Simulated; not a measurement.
The calculation used DFT PBE, scalar-relativistic, plane waves, PAW. Settings: cutoff 420 eV, Γ-centred meshes spaced at most about 0.3 Å⁻¹, and about 0.25 Å⁻¹ or finer for metals (2π included), Gaussian smearing. Spin is collinear in cells that carry moments; the others ran without spin or lost their moments.

These are static total energies at zero pressure.

Two relaxed structures of MnAl2B3:

1. (no moments)

Space group P-3m1 (No. 164). a = 2.982 Å, b = 2.982 Å, c = 15.782 Å, α = 90.00°, β = 90.00°, γ = 120.00°
| atom | site | symmetry | x | y | z |
| --- | --- | --- | --- | --- | --- |
| Mn | 2c | 3m. | 0.0000 | 0.0000 | 0.0822 |
| Al | 2c | 3m. | 0.0000 | 0.0000 | 0.7120 |
| Al | 2d | 3m. | 0.6667 | 0.3333 | 0.5704 |
| B | 2d | 3m. | 0.3333 | 0.6667 | 0.1872 |
| B | 2d | 3m. | 0.6667 | 0.3333 | 0.1890 |
| B | 2d | 3m. | 0.3333 | 0.6667 | 0.0001 |

2. (parallel moments up to 0.9 μB)

Space group Cmcm (No. 63). a = 9.748 Å, b = 7.677 Å, c = 2.973 Å, α = 90.00°, β = 90.00°, γ = 90.00°
```
atom  site  symmetry       x       y       z
  Al    8g       ..m  0.6615  0.1523  0.7500
  Mn    4c       m2m  0.5000  0.3563  0.2500
   B    8g       ..m  0.8400  0.0592  0.2500
   B    4c       m2m  0.5000  0.0625  0.2500
```

Question: Which is lower in energy, and by how much?

Answer: They are level within the accuracy (1 meV/atom apart, with cell 2 the lower in these runs). Cell 1 has space group P-3m1 (No. 164), 10.1 Å³/atom and no gap on its mesh; cell 2 has space group Cmcm (No. 63), 9.3 Å³/atom and no gap. Counting B atoms around Al and Mn (those within 1.25 times the shortest such distance or 1.15 times the sum of covalent radii, 1.27 where that leaves under three; a plus sign parts nearer from farther groups; the shortest distance is added where it exceeds 1.18 times the sum of covalent radii; a slash parts the counts of unlike sites), cell 1 has Mn 6+6, Al 4 from 3.8 Å/6 and cell 2 has Mn 7, Al 7. Cell 1 holds B–B nets (shortest 1.72 Å); cell 2 holds B–B chains (shortest 1.74 Å). Their magnetic states differ too, which can make part of the margin. In cell 1, Mn has 6 B at 2.15–2.16 Å, 6 B at 2.39–2.41 Å and 1 Mn at 2.59 Å; around Al on its first site lie 6 B at 2.33–2.34 Å and 9 Al at 2.82–2.98 Å; around B on its first site lie 3 B at 1.72 Å, 3 Al at 2.34 Å and 3 Mn at 2.39 Å; 3 more sites not described. In cell 2, around Al lie 7 B at 2.21–2.40 Å and 2 Mn at 2.67 Å; Mn is surrounded by 7 B at 2.20–2.26 Å, 2 Mn at 2.66 Å and 4 Al at 2.67 Å; around B on a site of symmetry m lie 2 B at 1.74 Å, 3 Mn at 2.20–2.25 Å, 1 Al at 2.21 Å and 3 Al at 2.38–2.40 Å; 1 more site not described. Both come from invented guesses. The lowest form computed is the arrangement of cell 1 with opposed moments near 2.1 μB (P-3m1), 48 meV/atom below it.

The k mesh leaves some 4 meV/atom of noise in the energy of each metallic cell. The magnetic state reached may not be the lowest. Cells relaxed within their symmetry can be saddle points. Some candidate types were left out of the draw beforehand, so a known form may be missing.
